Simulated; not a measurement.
# How the conductance of Ni/BN/Cu changes with thickness

Wanted: T(E), the conductance and its decay constant for Ni/BN/Cu. The lower electrode is Ni fcc(001), the upper one Cu fcc(001); the barrier is BN zinc blende(001) (B and N faces). In the first transport cell, after relaxation, the nearest pair of electrode and barrier is Ni–B at 2.26 Å, at a slant, at the lower face and Cu–N at 2.32 Å, at a slant, at the upper one. All share a net of side 2.567 Å, which strains the lower electrode by +3.1 %, the upper one by +0.0 % and the barrier by +0.0 %, against typed lattice constants near PBE's. The first steps treat the bulk electrodes alone.

Method: PBE DFT, plane waves, PAW files, in the first sound run; inputs show where later runs differ.

**1. Starting point**

The structure is tetragonal, space group I4/mmm (No. 139). The conventional cell has a = 2.567 Å, b = 2.567 Å, c = 3.443 Å, α = 90.00°, β = 90.00°, γ = 90.00°. Ni has 12 Ni at 2.50 to 2.57 Å nearest.

**2. Layer spacing of the electrode, electrode Ni fcc(001), spin collinear**

The electrode is held to the junction's net and relaxed along the normal; its spacing is used for the ideal lead layers.

File input.yaml:

```yaml
crystal:
  lattice:
    - [2.567, 0.0, 0.0]
    - [0.0, 2.567, 0.0]
    - [0.0, 0.0, 3.4427996498]
  atoms:
    - { symbol: Ni, position: [0.0, 0.0, 0.0], spin: 0.7 }
    - { symbol: Ni, position: [0.5, 0.5, 0.5], spin: 0.7 }
magnetization:
  spin_polarized: true
kpoints:
  mp_grid: { grid: [14, 14, 9] }
scf:
  occupations: { method: fermi_dirac, width: 0.1 }
  max_iter: 150
hamiltonian:
  xc: pbe
relax:
  f_tol: 0.01
  max_steps: 40
  cell: { fix: [a, b, angles] }
```

Launch:

```bash
$ dft run input.yaml --threads 4 --pin off --max-ram 12288MiB --backend cpu --events-out ev --progress --plain --runs-dir out
```

Numbers of over 12 decimals in the logs are rounded to 6 here.

What it wrote:

```text
Engine: dft, x86_64-unknown-linux-gnu
Pseudopotentials: kind: paw
Pseudopotential: Ni, paw, valence charge 18, recommended cutoff 420 eV (normal), Ni.paw
Functional definition: PBE
  parameter kappa = 0.804
  parameter beta = 0.066725
  exchange = pbe_x(kappa = kappa, mu = beta*pi^2/3)
  correlation = pbe_c(beta = beta)
Crystal: 2 atoms, lattice volume = 22.686 Å³
Basis set: ecut = 420 eV, 447 PW (Γ), exchange–correlation on 36×36×48 points (8 copies of the dense FFT grid, shifted against one another)
Bands: 23, of which v1, the nominal top of the filled ones, is band 18 counted from 1 (17 counted from 0)
Symmetry: 32 space group operations
Space group: I4/mmm (ITA 139), of the structure as read, at distance tolerance 2.8e-5 Å
Magnetic group: BNS 139.531 (UNI 1191), of the structure as read, at distance tolerance 2.8e-5 Å
k-points: 180 of 1764
Non-local potential: Ni, projectors of the file, l = 0: 3, l = 1: 2, l = 2: 3, l = 3: 1
PAW form: soft (Blöchl's): semilocal exchange-correlation on the pseudo side does not see the compensation charge
PAW one-centre angular grid: Ni, 590 points (default); XC on 64 Gauss nodes
Initial density: superposition of atomic densities (chi_scale 0.1, normalization cell)
Starting moments: Σ|m| = 1.4 μB on 2 of 2 sites
Initial wavefunctions: pseudopotential atomic-orbital guess
Functional: x = pbe(κ = 0.804, μ = 0.219515), c = pbe(β = 0.066725)
iter 1 solved again at ethr=2.12e-3 eV; its pass at ethr=3.10e-3 eV (dr2=7.63e-1 eV) is discarded
SCF iter   1: F=—  HF=-11677.880017 eV  |F-HF|=—  |Δ(HF+E_count)|=         —  Δρ=6.07e-2 (↑1.44e-2 ↓6.07e-2)  dr2=7.62e-1  dr2_m=1.20e-1  M=1.465 μB ∫|m|=1.547 μB  β_m=0.30  ethr=2.12e-3  ⟨swp⟩=1.0  Hψ=40860  notcnv=0
Mixer restart at iter 1: flushing history
preconditioner: auto → none  [metal: Δε(μ)=0.004 eV  Ē_g=8.967 eV  σ=0.100 eV  W_gap=0.01  n_scr=6 (ndim 8)  ℏωp=34.9 eV  f_vac=0.000  D(μ)=3.65/eV (n_scr^D=56)  sad-step TF]
SCF iter   2: F=—  HF=-11677.886683 eV  |F-HF|=—  |Δ(HF+E_count)|=   6.67e-3  Δρ=2.66e-2 (↑2.66e-2 ↓1.50e-2)  dr2=3.08e-2  dr2_m=6.53e-2  M=1.447 μB ∫|m|=1.551 μB  β_m=0.31  ethr=2.12e-3  ⟨swp⟩=2.0  Hψ=12624  notcnv=0
SCF iter   3: F=—  HF=-11678.486379 eV  |F-HF|=—  |Δ(HF+E_count)|=         —  Δρ=2.60e-2 (↑2.60e-2 ↓1.03e-2)  dr2=3.78e-2  dr2_m=5.53e-2  M=1.475 μB ∫|m|=1.606 μB  β_m=0.31  ethr=8.55e-5  ⟨swp⟩=2.1  Hψ=16123  notcnv=0  defer=5
Mixer restart at iter 3: flushing history
SCF iter   4: F=—  HF=-11678.880285 eV  |F-HF|=—  |Δ(HF+E_count)|=   3.94e-1  Δρ=1.56e-2 (↑1.56e-2 ↓5.80e-3)  dr2=2.07e-2  dr2_m=1.68e-2  M=1.433 μB ∫|m|=1.578 μB  β_m=0.58  ethr=8.55e-5  ⟨swp⟩=2.3  Hψ=14480  notcnv=0  defer=5
SCF iter   5: F=—  HF=-11679.402082 eV  |F-HF|=—  |Δ(HF+E_count)|=   5.22e-1  Δρ=1.06e-2 (↑4.44e-3 ↓1.06e-2)  dr2=3.03e-2  dr2_m=2.89e-3  M=1.331 μB ∫|m|=1.508 μB  β_m=0.79  ethr=5.75e-5  ⟨swp⟩=2.0  Hψ=16368  notcnv=0  defer=18
SCF iter   6: F=—  HF=-11679.454091 eV  |F-HF|=—  |Δ(HF+E_count)|=   5.20e-2  Δρ=5.06e-3 (↑5.06e-3 ↓1.68e-3)  dr2=3.26e-3  dr2_m=1.03e-3  M=1.322 μB ∫|m|=1.505 μB  β_m=0.78  ethr=5.75e-5  ⟨swp⟩=2.2  Hψ=15990  notcnv=0  defer=26
SCF iter   7: F=—  HF=-11679.462522 eV  |F-HF|=—  |Δ(HF+E_count)|=   8.43e-3  Δρ=3.24e-3 (↑7.20e-4 ↓3.24e-3)  dr2=1.34e-3  dr2_m=6.91e-4  M=1.294 μB ∫|m|=1.480 μB  β_m=0.89  ethr=9.07e-6  ⟨swp⟩=2.4  Hψ=13747  notcnv=0  defer=26
SCF iter   8: F=—  HF=-11679.464162 eV  |F-HF|=—  |Δ(HF+E_count)|=   1.64e-3  Δρ=1.93e-3 (↑4.79e-4 ↓1.93e-3)  dr2=7.63e-4  dr2_m=1.33e-4  M=1.286 μB ∫|m|=1.473 μB  β_m=0.95  ethr=3.72e-6  ⟨swp⟩=1.7  Hψ=9369  notcnv=0  defer=26
SCF iter   9: F=—  HF=-11679.464231 eV  |F-HF|=—  |Δ(HF+E_count)|=   6.89e-5  Δρ=1.71e-4 (↑2.44e-5 ↓1.71e-4)  dr2=3.75e-6  dr2_m=1.71e-6  M=1.285 μB ∫|m|=1.470 μB  β_m=0.95  ethr=2.12e-6  ⟨swp⟩=2.1  Hψ=10991  notcnv=0  defer=26
SCF iter  10: F=—  HF=-11679.464232 eV  |F-HF|=—  |Δ(HF+E_count)|=   1.03e-6  Δρ=1.34e-5 (↑1.34e-5 ↓9.74e-6)  dr2=5.12e-8  dr2_m=1.55e-9  M=1.284 μB ∫|m|=1.470 μB  β_m=0.98  ethr=1.04e-8  ⟨swp⟩=2.2  Hψ=13652  notcnv=0  defer=26
SCF iter  11: F=-11679.464232 eV  HF=-11679.464232 eV  |F-HF|=1.13e-10  |Δ(HF+E_count)|=   9.11e-9  Δρ=2.09e-6 (↑5.87e-7 ↓2.09e-6)  dr2=3.14e-10  dr2_m=3.55e-10  M=1.284 μB ∫|m|=1.470 μB  ethr=1.42e-10  ⟨swp⟩=2.5  Hψ=28207  notcnv=0
SCF 1 converged in 11 iterations: F = -11679.464232 eV  dr2 = 3.14e-10
  greatest PAW one-centre occupation: 1.001 electrons in one spin orbital (limit 2), on the Ni atom at site 1 (counted from 0), in its partial waves of l = 1
relax step   1: F+E_penalty+E_count = -11679.46423181 eV  Δ(F+E_penalty+E_count) = +0.000e0 eV  max|allowed force component| = 5.561e-29 eV/Å  Δτ_max = 0.0000 Å  P = -6.782 GPa  Ω = 22.686 Å³  fix = [a, b, alpha, beta, gamma]  reactions: a -8.347, b -8.347 GPa  (11 SCF iters, dr2 threshold 1.00e-7 eV, accepted)
Crystal: 2 atoms, lattice volume = 22.541 Å³
Initial density: handed on by an earlier stage of this run
Starting moments: Σ|m| = 1.4 μB on 2 of 2 sites; this step starts from the density that it was given
Initial wavefunctions: those handed on with the density
iter 1 solved again at ethr=1.39e-6 eV; its pass at ethr=3.10e-3 eV (dr2=4.99e-4 eV) is discarded
SCF iter   1: F=—  HF=-11679.467004 eV  |F-HF|=—  |Δ(HF+E_count)|=         —  Δρ=1.00e-3 (↑9.41e-4 ↓1.00e-3)  dr2=4.88e-4  dr2_m=1.86e-6  M=1.285 μB ∫|m|=1.468 μB  β_m=0.65  ethr=1.39e-6  ⟨swp⟩=2.0  Hψ=39196  notcnv=0
preconditioner: auto → none  [metal: Δε(μ)=0.001 eV  Ē_g=9.690 eV  σ=0.100 eV  W_gap=0.00  n_scr=2 (ndim 8)  ℏωp=35.0 eV  f_vac=0.000  D(μ)=3.48/eV (n_scr^D=56)]
SCF iter   2: F=—  HF=-11679.467188 eV  |F-HF|=—  |Δ(HF+E_count)|=   1.84e-4  Δρ=1.63e-3 (↑1.38e-3 ↓1.63e-3)  dr2=1.05e-3  dr2_m=4.30e-6  M=1.283 μB ∫|m|=1.466 μB  β_m=0.27  ethr=1.36e-6  ⟨swp⟩=2.0  Hψ=14899  notcnv=0  recentre
SCF iter   3: F=—  HF=-11679.466842 eV  |F-HF|=—  |Δ(HF+E_count)|=   3.46e-4  Δρ=1.57e-4 (↑1.36e-4 ↓1.57e-4)  dr2=4.78e-6  dr2_m=1.11e-6  M=1.284 μB ∫|m|=1.467 μB  β_m=0.52  ethr=1.36e-6  ⟨swp⟩=2.6  Hψ=14424  notcnv=0
SCF iter   4: F=—  HF=-11679.466894 eV  |F-HF|=—  |Δ(HF+E_count)|=   5.20e-5  Δρ=2.48e-4 (↑4.51e-5 ↓2.48e-4)  dr2=1.01e-5  dr2_m=2.88e-6  M=1.282 μB ∫|m|=1.466 μB  β_m=0.52  ethr=1.33e-8  ⟨swp⟩=2.2  Hψ=14278  notcnv=0
SCF iter   5: F=—  HF=-11679.466906 eV  |F-HF|=—  |Δ(HF+E_count)|=   1.15e-5  Δρ=1.81e-4 (↑3.46e-5 ↓1.81e-4)  dr2=3.91e-6  dr2_m=2.05e-6  M=1.282 μB ∫|m|=1.465 μB  β_m=0.25  ethr=1.33e-8  ⟨swp⟩=2.1  Hψ=10916  notcnv=0
[...]
SCF iter   2: F=—  HF=-11679.469080 eV  |F-HF|=—  |Δ(HF+E_count)|=   4.50e-4  Δρ=2.55e-3 (↑2.13e-3 ↓2.55e-3)  dr2=2.52e-3  dr2_m=1.16e-5  M=1.277 μB ∫|m|=1.456 μB  β_m=0.27  ethr=3.21e-6  ⟨swp⟩=2.0  Hψ=14810  notcnv=0  recentre
SCF iter   3: F=—  HF=-11679.468250 eV  |F-HF|=—  |Δ(HF+E_count)|=   8.31e-4  Δρ=2.48e-4 (↑2.18e-4 ↓2.48e-4)  dr2=1.05e-5  dr2_m=3.30e-6  M=1.278 μB ∫|m|=1.458 μB  β_m=0.53  ethr=3.21e-6  ⟨swp⟩=2.7  Hψ=14653  notcnv=0
SCF iter   4: F=—  HF=-11679.468381 eV  |F-HF|=—  |Δ(HF+E_count)|=   1.32e-4  Δρ=3.86e-4 (↑6.76e-5 ↓3.86e-4)  dr2=2.36e-5  dr2_m=7.17e-6  M=1.276 μB ∫|m|=1.456 μB  β_m=0.53  ethr=2.92e-8  ⟨swp⟩=2.0  Hψ=14371  notcnv=0
SCF iter   5: F=—  HF=-11679.468404 eV  |F-HF|=—  |Δ(HF+E_count)|=   2.32e-5  Δρ=2.93e-4 (↑5.35e-5 ↓2.93e-4)  dr2=1.03e-5  dr2_m=5.17e-6  M=1.275 μB ∫|m|=1.455 μB  β_m=0.25  ethr=2.92e-8  ⟨swp⟩=2.3  Hψ=10547  notcnv=0
SCF iter   6: F=—  HF=-11679.468451 eV  |F-HF|=—  |Δ(HF+E_count)|=   4.64e-5  Δρ=1.64e-4 (↑3.93e-5 ↓1.64e-4)  dr2=2.83e-6  dr2_m=1.90e-6  M=1.274 μB ∫|m|=1.454 μB  β_m=0.61  ethr=2.85e-8  ⟨swp⟩=2.1  Hψ=13095  notcnv=0
SCF iter   7: F=—  HF=-11679.468465 eV  |F-HF|=—  |Δ(HF+E_count)|=   1.45e-5  Δρ=4.50e-5 (↑2.78e-5 ↓4.50e-5)  dr2=5.68e-7  dr2_m=3.22e-8  M=1.272 μB ∫|m|=1.451 μB  β_m=0.80  ethr=7.85e-9  ⟨swp⟩=2.0  Hψ=15069  notcnv=0
SCF iter   8: F=—  HF=-11679.468466 eV  |F-HF|=—  |Δ(HF+E_count)|=   1.18e-6  Δρ=3.33e-5 (↑1.58e-5 ↓3.33e-5)  dr2=3.10e-7  dr2_m=1.90e-8  M=1.272 μB ∫|m|=1.452 μB  β_m=0.90  ethr=1.58e-9  ⟨swp⟩=2.1  Hψ=11127  notcnv=0
SCF iter   9: F=—  HF=-11679.468467 eV  |F-HF|=—  |Δ(HF+E_count)|=   4.60e-7  Δρ=5.12e-6 (↑2.37e-6 ↓5.12e-6)  dr2=7.18e-9  dr2_m=4.90e-10  M=1.272 μB ∫|m|=1.452 μB  β_m=0.95  ethr=8.60e-10  ⟨swp⟩=2.2  Hψ=13301  notcnv=0
SCF iter  10: F=-11679.468467 eV  HF=-11679.468467 eV  |F-HF|=1.04e-9  |Δ(HF+E_count)|=   1.20e-8  Δρ=2.23e-6 (↑9.30e-7 ↓2.23e-6)  dr2=1.35e-9  dr2_m=1.04e-10  M=1.272 μB ∫|m|=1.452 μB  ethr=1.99e-11  ⟨swp⟩=1.9  Hψ=26586  notcnv=0
SCF 3 converged in 10 iterations: F = -11679.468467 eV  dr2 = 1.35e-9
relax step   3: F+E_penalty+E_count = -11679.46846679 eV  Δ(F+E_penalty+E_count) = -1.536e-3 eV  max|allowed force component| = 2.835e-30 eV/Å  Δτ_max = 0.0000 Å  P = -3.964 GPa  Ω = 22.322 Å³  energy of the carried Pulay correction = +1.250e-4 eV  fix = [a, b, alpha, beta, gamma]  reactions: a -5.982, b -5.982 GPa  (10 SCF iters, dr2 threshold 2.00e-7 eV, accepted)
[...]
relax step   4: F+E_penalty+E_count = -11679.46846594 eV  Δ(F+E_penalty+E_count) = +8.456e-7 eV  max|allowed force component| = 7.322e-30 eV/Å  Δτ_max = 0.0000 Å  P = -4.021 GPa  Ω = 22.329 Å³  energy of the carried Pulay correction = +1.226e-4 eV  fix = [a, b, alpha, beta, gamma]  reactions: a -6.031, b -6.031 GPa  (7 SCF iters, dr2 threshold 1.37e-8 eV, accepted)
Initial wavefunctions: pseudopotential atomic-orbital guess (no wavefunctions were taken with the density)
iter 1 solved again at ethr=1.92e-9 eV; its pass at ethr=3.10e-3 eV (dr2=6.93e-7 eV) is discarded
SCF iter   1: F=—  HF=-11679.468326 eV  |F-HF|=—  |Δ(HF+E_count)|=         —  Δρ=4.40e-5 (↑1.80e-5 ↓4.40e-5)  dr2=4.40e-7  dr2_m=4.49e-8  M=1.273 μB ∫|m|=1.452 μB  β_m=0.65  ethr=1.92e-9  ⟨swp⟩=4.1  Hψ=58054  notcnv=0
preconditioner: auto → none  [metal: Δε(μ)=0.002 eV  Ē_g=9.773 eV  σ=0.100 eV  W_gap=0.01  n_scr=2 (ndim 8)  ℏωp=35.1 eV  f_vac=0.000  D(μ)=3.46/eV (n_scr^D=56)]
SCF iter   2: F=—  HF=-11679.468325 eV  |F-HF|=—  |Δ(HF+E_count)|=   1.48e-7  Δρ=1.38e-5 (↑1.38e-5 ↓1.24e-5)  dr2=6.61e-8  dr2_m=5.89e-10  M=1.273 μB ∫|m|=1.452 μB  β_m=0.49  ethr=1.22e-9  ⟨swp⟩=2.3  Hψ=10451  notcnv=0
SCF iter   3: F=—  HF=-11679.468326 eV  |F-HF|=—  |Δ(HF+E_count)|=   1.03e-7  Δρ=1.54e-5 (↑1.54e-5 ↓1.34e-5)  dr2=9.06e-8  dr2_m=5.17e-10  M=1.273 μB ∫|m|=1.452 μB  β_m=0.41  ethr=1.84e-10  ⟨swp⟩=2.0  Hψ=15031  notcnv=0
SCF iter   4: F=—  HF=-11679.468326 eV  |F-HF|=—  |Δ(HF+E_count)|=   1.21e-8  Δρ=6.89e-6 (↑1.98e-6 ↓6.89e-6)  dr2=6.33e-9  dr2_m=2.70e-9  M=1.273 μB ∫|m|=1.452 μB  β_m=0.70  ethr=1.84e-10  ⟨swp⟩=2.0  Hψ=11679  notcnv=0
SCF iter   5: F=—  HF=-11679.468326 eV  |F-HF|=—  |Δ(HF+E_count)|=   8.53e-8  Δρ=4.38e-6 (↑1.42e-6 ↓4.38e-6)  dr2=1.46e-9  dr2_m=1.65e-9  M=1.273 μB ∫|m|=1.452 μB  β_m=0.85  ethr=1.76e-11  ⟨swp⟩=2.0  Hψ=13871  notcnv=0
SCF iter   6: F=—  HF=-11679.468326 eV  |F-HF|=—  |Δ(HF+E_count)|=   1.25e-8  Δρ=2.86e-7 (↑2.42e-7 ↓2.86e-7)  dr2=1.29e-12  dr2_m=1.30e-11  M=1.272 μB ∫|m|=1.452 μB  β_m=0.93  ethr=4.06e-12  ⟨swp⟩=2.0  Hψ=15043  notcnv=0
SCF iter   7: F=—  HF=-11679.468326 eV  |F-HF|=—  |Δ(HF+E_count)|=  5.46e-12  Δρ=6.69e-8 (↑6.69e-8 ↓6.49e-8)  dr2=2.12e-12  dr2_m=8.90e-14  M=1.272 μB ∫|m|=1.452 μB  β_m=0.96  ethr=1.00e-12  ⟨swp⟩=1.0  Hψ=8280  notcnv=0
SCF iter   8: F=-11679.468326 eV  HF=-11679.468326 eV  |F-HF|=7.28e-12  |Δ(HF+E_count)|=  9.09e-12  Δρ=1.88e-7 (↑8.15e-8 ↓1.88e-7)  dr2=9.54e-12  dr2_m=6.73e-13  M=1.272 μB ∫|m|=1.452 μB  ethr=1.00e-12  ⟨swp⟩=3.3  Hψ=31356  notcnv=0
SCF 5 converged in 8 iterations: F = -11679.468326 eV  dr2 = 9.54e-12
relax step   5: F+E_penalty+E_count = -11679.46832568 eV  Δ(F+E_penalty+E_count) = +1.403e-4 eV  max|allowed force component| = 9.466e-30 eV/Å  Δτ_max = 0.0000 Å  P = -4.009 GPa  Ω = 22.329 Å³  fix = [a, b, alpha, beta, gamma]  reactions: a -6.024, b -6.024 GPa  stress off target by 1.99e-2 GPa on what of the cell is left free  SCF on the basis re-selected at this cell (its energy is not comparable with the rows above)  (8 SCF iters)
basis re-selected at this cell: Δ(F+E_penalty+E_count) = +1.403e-4 eV, ΔP = +0.011 GPa vs the last step (what re-selecting the basis moved, of the pressure what is left beyond the Pulay correction that the steps carried, after the strain that the cell walked since its last selection, with what the two solves' SCF thresholds leave and, on support functions, any second-order correction that the steps lacked; it is no m [...]
SCF converged after 8 iterations
Magnetization: 1.2725 μB (18.6362 up, 17.3638 down)
Absolute magnetization: 1.4538 μB (∫|ρ↑−ρ↓|, with the PAW one-centre terms)
Spin contamination: 0.0145 ħ² per cell (⟨S²⟩ above its minimum at these occupations)
Per-site moments (μB) at R_I (Å): [(0.675723, 1.024253), (0.675723, 1.024253)]
Free energy (F): -11679.468326 eV
Harris-Foulkes:  -11679.468326 eV  (|F-HF|=7.28e-12)
Internal energy: -11679.357123 eV  (E = F + TS)
E sigma→0 (E₀):  -11679.412725 eV
Entropy (-TS):   -0.111202 eV (-55.601 meV/atom)
Fermi energy:    17.588052 eV
--- Per-component energies (eV) ---
  E_band       = -587.309924
  E_kinetic    = 563.248774
  E_local      = -6960.084287  (includes V_loc(G=0)·N_el)
  E_nonlocal   = 1271.822742
  E_hartree    = 2903.432216
  E_xc         = -169.063840
  E_vxc        = -217.970211  (∫ρ·V_xc dr)
  E_paw        = -3259.870065  (= ΣΔE_a)
  E_vpaw       = -1051.192691  (= ΣTr[D̂ρ^β])
  E_aug_tail   = 0.000979  (compensation charges beyond the density's cutoff)
  E_ewald      = -6028.843644
  E_smearing   = -0.111202  (= −TS)
  E_closure    = -0.000000  (closes the sum)
  Σ components = -11679.468326   (vs F -11679.468326, Δ=0.00e0)
--- Forces (eV/Å), atoms counted from 1 ---
  atom   1  Ni     0.00000000     0.00000000     0.00000000
  atom   2  Ni     0.00000000    -0.00000000    -0.00000000
  max |Σ_I F_I| component: 1.89e-29 eV/Å
--- Stress (GPa, compression-positive) ---
       -6.024073       0.000000       0.000000
        0.000000      -6.024073       0.000000
        0.000000       0.000000       0.019945
  P = ⅓ Tr σ = -4.0094 GPa (-40.094 kbar)
--- Relaxed structure (4 steps of the walk, 4 accepted, 1 SCFs on fresh bases) ---
  F+E_penalty+E_count = -11679.46832568 eV   max|allowed force component| = 9.466e-30 eV/Å   (the final SCF, on the basis selected at the relaxed cell)
  cell:  # Å, volume = 22.3295 Å³
    - [2.567, 0, 0]
    - [0, 2.567, 0]
    - [0, 0, 3.388647]
  atoms:
    - { symbol: Ni, position: [0.0, 0.0, 0.0] }
    - { symbol: Ni, position: [0.5, 0.5, 0.500000] }
```

Run time: 10 s. Hardware: 4 threads of Intel Xeon Platinum 8559C (Emerald Rapids), shared host; peak memory 0.51 GiB.

Relaxation path:

| step | energy less that of the first step (eV) | largest force component (eV/Å) | pressure (GPa) | volume (Å³) |
| --- | --- | --- | --- | --- |
| 1 | 0.0000 | 0.0000 | -6.78 | 22.69 |
| 2 | -0.0027 | 0.0000 | -5.69 | 22.54 |
| 3 | -0.0042 | 0.0000 | -3.96 | 22.32 |
| 4 | -0.0042 | 0.0000 | -4.02 | 22.33 |
| 5* | -0.0041 | 0.0000 | -4.01 | 22.33 |

Relaxation steps marked * repeat the geometry before them on a plane-wave basis chosen anew for their cell, so energy and pressure can jump there.

The run keeps the 32 symmetry operations that it works with, so distortions that break them were not tested.

| conventional cell, symmetrised | before | after | change |
| --- | --- | --- | --- |
| a (Å) | 2.567 | 2.567 | +0.0 % |
| b (Å) | 2.567 | 2.567 | +0.0 % |
| c (Å) | 3.443 | 3.389 | -1.6 % |
| volume (Å³/atom) | 11.34 | 11.16 | -1.6 % |

The relaxed structure:

```xyz
2
Lattice="2.5670 0.0000 0.0000 0.0000 2.5670 0.0000 0.0000 0.0000 3.3886" Properties=species:S:1:pos:R:3 pbc="T T T"
Ni    0.0000    0.0000    0.0000
Ni    1.2835    1.2835    1.6943
```

Numbers from this step:

```yaml
free_energy: -11679.4683 eV
fermi_energy: 17.59 eV
magnetization: 1.272 μB
absolute_magnetization: 1.454 μB
pressure: -4.009 GPa
```

The cell shrank by 1.6 % in volume.

[end of part 1 of 7]

[Logs are printed without paths, hosts, clocks, repeated set-up lines and the standing remarks that a program may print on its own settings, such as how far it seeks lower states.]

[Hosts, paths, dates, database ids (printed as entryN), source tags and the programs' standing remarks are cut or masked in the printed files.]
